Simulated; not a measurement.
Crystal: TiS.

```
Ti S
1.0
     3.60866    0.00000    0.00000
    -1.80433    3.12519    0.00000
     0.00000    0.00000    3.52187
Ti S
1 1
Cartesian
  0.0000 0.0000 0.0000
  1.8043 1.0417 1.7609
```

The cell comes from a database or a generator and needn't be the stable form of this composition.

A run of the program on this cell left the log below. Logs are shortened: lines on timing, memory, paths and dates and some standing lists are left out, and cuts for length are marked.

```text
GPUs: using 1 of 1 available (devices: 1).
Engine: dft, x86_64-unknown-linux-gnu
Pseudopotentials: kind: paw
Pseudopotential: Ti, paw, valence charge 12, recommended cutoff 420 eV (normal), Ti.paw
Pseudopotential: S, paw, valence charge 6, recommended cutoff 420 eV (normal), S.paw
Functional definition: HSE06
  parameter a = 0.25
  parameter omega = 0.11/bohr
  exchange = pbe_x - a*pbe_x_sr(omega) + a*exact_x_sr(omega)
  correlation = pbe_c
device memory: the entry about to start is reckoned to put 0.4 GiB on a device that reports 55.7 GiB free (of which the cap on the GPU budget leaves the run 18.0 GiB)
GPU FFT provider: cuFFT
GPU libraries: cuBLAS 13.8.2, cuFFT 12.4.0, cuSOLVER 12.3.4
Crystal: 2 atoms, lattice volume = 39.719 Å³
Basis set: ecut = 420 eV, 767 PW (Γ), exchange–correlation on 50×50×48 points (8 copies of the dense FFT grid, shifted against one another)
Bands: 13, of which v1, the nominal top of the filled ones, is band 9 counted from 1 (8 counted from 0)
Symmetry: 12 space group operations
Space group: P-6m2 (ITA 187), of the structure as read, at distance tolerance 3.4e-5 Å
k-points: 15 of 100 (time reversal used)
Non-local potential: Ti, projectors of the file, l = 0: 3, l = 1: 2, l = 2: 3, l = 3: 1
Non-local potential: S, projectors of the file, l = 0: 2, l = 1: 2, l = 2: 2
PAW form: soft (Blöchl's): semilocal exchange-correlation on the pseudo side does not see the compensation charge
PAW frozen core: Ti, regenerated for the run's functional, and the local potential with it (the file was generated under x = pbe(κ = 0.804, μ = 0.2195149727645171), c = pbe(β = 0.06672455060314922))
PAW frozen core: S, regenerated for the run's functional, and the local potential with it (the file was generated under x = pbe(κ = 0.804, μ = 0.2195149727645171), c = pbe(β = 0.06672455060314922))
PAW one-centre angular grid: Ti, 590 points (default); XC on 64 Gauss nodes
PAW one-centre angular grid: S, 110 points (default); XC on 64 Gauss nodes
Initial density: superposition of atomic densities (neutral atoms: chi_scale 0, normalization atom), corrected by the library's trained network
[... 356 lines left out ...]
hybrid SCF converged: 2 outer / 10 inner (+0 warm-up), last move |dexx| = 3.52e-10 eV, tail = 2.39e-11 eV
Stability not checked: this state was not tested for a lower state beside it, because the functional holds exact exchange (a hybrid, or Hartree-Fock), whose exchange loop this test does not read (fock_operator; see scf.lower_state_search)
Free energy (F): -3404.764338 eV
Frozen-core exchange: fock
Harris-Foulkes:  -3404.764338 eV  (|F-HF|=4.55e-13)
Internal energy: -3404.762648 eV  (E = F + TS)
E sigma→0 (E₀):  -3404.763493 eV
Entropy (-TS):   -0.001689 eV (-0.845 meV/atom)
Fermi energy:    14.226135 eV
--- Per-component energies (eV) ---
  E_band       = -162.335774
  E_kinetic    = 384.244396
  E_local      = -903.428822  (includes V_loc(G=0)·N_el)
  E_nonlocal   = 33.085058
  E_hartree    = 372.267838
  E_xc         = -159.190055
  E_vxc        = -171.195734  (∫ρ·V_xc dr)
  E_exx        = -51.265641  (= α·E_x^exact, valence–valence)
  E_paw        = -1634.258538  (= ΣΔE_a)
  E_vpaw       = -147.045085  (= ΣTr[D̂ρ^β])
  E_aug_tail   = 0.000118  (compensation charges beyond the density's cutoff)
  E_ewald      = -1445.951717
  E_core_change = -0.265286  (= ΣΔE_core)
  E_smearing   = -0.001689  (= −TS)
  E_closure    = -0.000000  (closes the sum)
  Σ components = -3404.764338   (vs F -3404.764338, Δ=-4.55e-13)
--- Forces (eV/Å), atoms counted from 1 ---
  atom   1  Ti    -0.00000000    -0.00000000     0.00000000
  atom   2  S     -0.00000000    -0.00000000     0.00000000
  max |Σ_I F_I| component: 1.11e-16 eV/Å
--- Stress (GPa, compression-positive) ---
        0.003204       0.000000       0.000000
       -0.000000       0.003204      -0.000000
        0.000000      -0.000000      -0.021627
  P = ⅓ Tr σ = -0.0051 GPa (-0.051 kbar)
--- Band table (eV; the first three rows and the last of 15) ---
  k-point 0: bands = ["-48.1125", "-22.8034", "-22.6234", "-22.6234", "-3.8860", "10.1538", "10.1538", "10.6514", "11.3263", "16.0921", "16.0921", "17.2880", "17.2880"]
  k-point 1: bands = ["-48.1037", "-22.9217", "-22.6130", "-22.6130", "-3.1688", "6.9518", "10.5206", "10.5206", "14.2214", "14.5421", "14.5421", "17.6030", "17.6030"]
  k-point 2: bands = ["-48.0949", "-23.0376", "-22.6027", "-22.6027", "-2.2208", "4.7008", "10.8793", "10.8793", "14.0473", "14.0473", "16.1847", "16.5403", "16.5403"]
  k-point 14: bands = ["-48.0647", "-22.9671", "-22.8197", "-22.7103", "-1.2454", "6.5882", "6.6603", "8.4885", "13.2677", "16.7889", "17.3258", "17.3614", "19.1078"]
--- Relaxed structure (6 steps of the walk, 6 accepted, 1 SCFs on fresh bases) ---
  F+E_penalty+E_count = -3404.76433763 eV   max|allowed force component| = 6.939e-18 eV/Å   (the final SCF, on the basis selected at the relaxed cell)
  cell:  # Å, volume = 29.0104 Å³
    - [3.239956116886851, -2.5918080031673066e-9, -1.3093047841661125e-17]
    - [-1.6199780561988542, 2.805884305666701, 6.54652391175998e-18]
    - [-1.277816599395255e-17, -4.017408114562964e-33, 3.1911328113401467]
  atoms:
    - { symbol: Ti, position: [-3.700743415524894e-17, 1.1503524609433366e-33, -7.200171793079859e-34] }
    - { symbol: S, position: [0.6666666666666665, 0.33333333333333337, 0.5] }
```

Question: What input gives this log?

Answer: Relaxation of cell and atoms with HSE06, no spin polarisation. The files as run (others can give the same):

input
```
crystal:
  lattice:
    - [3.60865777, 0.0, 0.0]
    - [-1.80432888, 3.1251893, 0.0]
    - [0.0, 0.0, 3.52187119]
  atoms:
    - { symbol: Ti, position: [0.0, 0.0, 0.0] }
    - { symbol: S, position: [0.6666666667, 0.3333333333, 0.5] }
hamiltonian:
  xc: hse06
  pseudopotentials: { kind: paw }
kpoints:
  mp_grid: { grid: [5, 5, 4] }
scf:
  occupations: { method: fermi_dirac, width: 0.05 }
output:
  forces: true
  stress: true
  eigenvalues: true
relax:
  f_tol: 0.01
  max_steps: 40
  cell: { stress_tol: 0.05 }
```

Caveat: the k mesh is coarse (spacing up to 0.45 Å⁻¹), so the values aren't converged, least of all with exact exchange; the volume moved by over 15 %; the plane-wave basis is chosen anew once the cell has moved, so the energies of steps on either side of that aren't comparable; the PAW data sets come from PBE, with cores solved anew for the run's functional, which leaves a small shift of forces and pressure.

Time and hardware: the HSE06 cell relaxation behind this (2 atoms in its input) took 83 s of wall time on one NVIDIA H100 GPU, with 2 threads of AMD EPYC 7R13 (Zen 3). The host was shared, and the program was a development build.
